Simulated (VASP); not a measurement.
**From VASP inputs to the unnamed code: SnS (strained zincblende)**

INCAR

```
GGA = PE
ISMEAR = -1
ENCUT = 520
LASPH = .TRUE.
NSW = 0
IBRION = -1
PREC = Accurate
EDIFF = 1E-7
LCHARG = .FALSE.
SIGMA = 0.02
NELM = 120
LWAVE = .FALSE.
ISIF = 2
NBANDS = 17
LREAL = .FALSE.
```

KPOINTS

```
KPOINTS created by Atomic Simulation Environment
0
Gamma
8 8 8
0 0 0
```

KPOINTS_OPT

```
special points
6
Reciprocal
0.0000000000 0.0000000000 0.0000000000 1
-0.5000000000 -0.5000000000 0.0000000000 1
-0.3750000000 -0.3750000000 0.2500000000 1
-0.3750000000 0.0000000000 0.3750000000 1
0.0000000000 0.0000000000 0.5000000000 1
-0.5000000000 -0.2500000000 0.2500000000 1
```

POSCAR

```
Sn S
 1.0000000000000000
     0.0000000000000000    3.2504939641999999    3.2401255623999998
     3.2504939641999999    0.0000000000000000    3.2401255623999998
     3.2504939641999999    3.2504939641999999    0.0000000000000000
 Sn  S
   1   1
Cartesian
  0.0000000000000000  0.0000000000000000  0.0000000000000000
  1.6252469820999997  1.6252469820999997  1.6200627811999999
```

VASP ran with the recommended PBE PAW datasets (20 valence electrons in the cell).

Question: Translate these files to an unnamed-code input.

Answer: 

```yaml
crystal:
  lattice:
    - [0.0, 3.2504939642, 3.2401255624]
    - [3.2504939642, 0.0, 3.2401255624]
    - [3.2504939642, 3.2504939642, 0.0]
  atoms:
    - { symbol: Sn, position: [0.0, 0.0, 0.0] }
    - { symbol: S, position: [0.25, 0.25, 0.25] }
kpoints:
  mp_grid: { grid: [8, 8, 8] }
  band_path:
    path:
      - [0.0, 0.0, 0.0]
      - [-0.5, -0.5, 0.0]
      - [-0.375, -0.375, 0.25]
      - [-0.375, 0.0, 0.375]
      - [0.0, 0.0, 0.5]
      - [-0.5, -0.25, 0.25]
    npoints: 1
hamiltonian:
  xc: pbe
scf:
  occupations: { method: fermi_dirac, width: 0.02 }
  n_extra_bands: 4
output:
  forces: true
  stress: true
  eigenvalues: true
```

Other inputs would serve too.

|  | VASP | unnamed code |
| --- | --- | --- |
| gap between bands v and c | 0.11 eV | 0.11 eV |
| least direct gap | 0.71 eV | 0.71 eV |
| pressure | 0.5 GPa | 0.5 GPa |

Datasets and cutoffs are each program's own. VASP's cell holds 20 valence electrons and the unnamed code's 20. The unnamed code's stress includes a Pulay correction; VASP's doesn't.

The PBE single point behind this (2 atoms in its input) needed 1.8 min of wall time on one MPI rank of Intel Xeon Platinum 8488C. The command was `mpirun -np 1 vasp_std`. The host was shared with other jobs, which can slow a run.
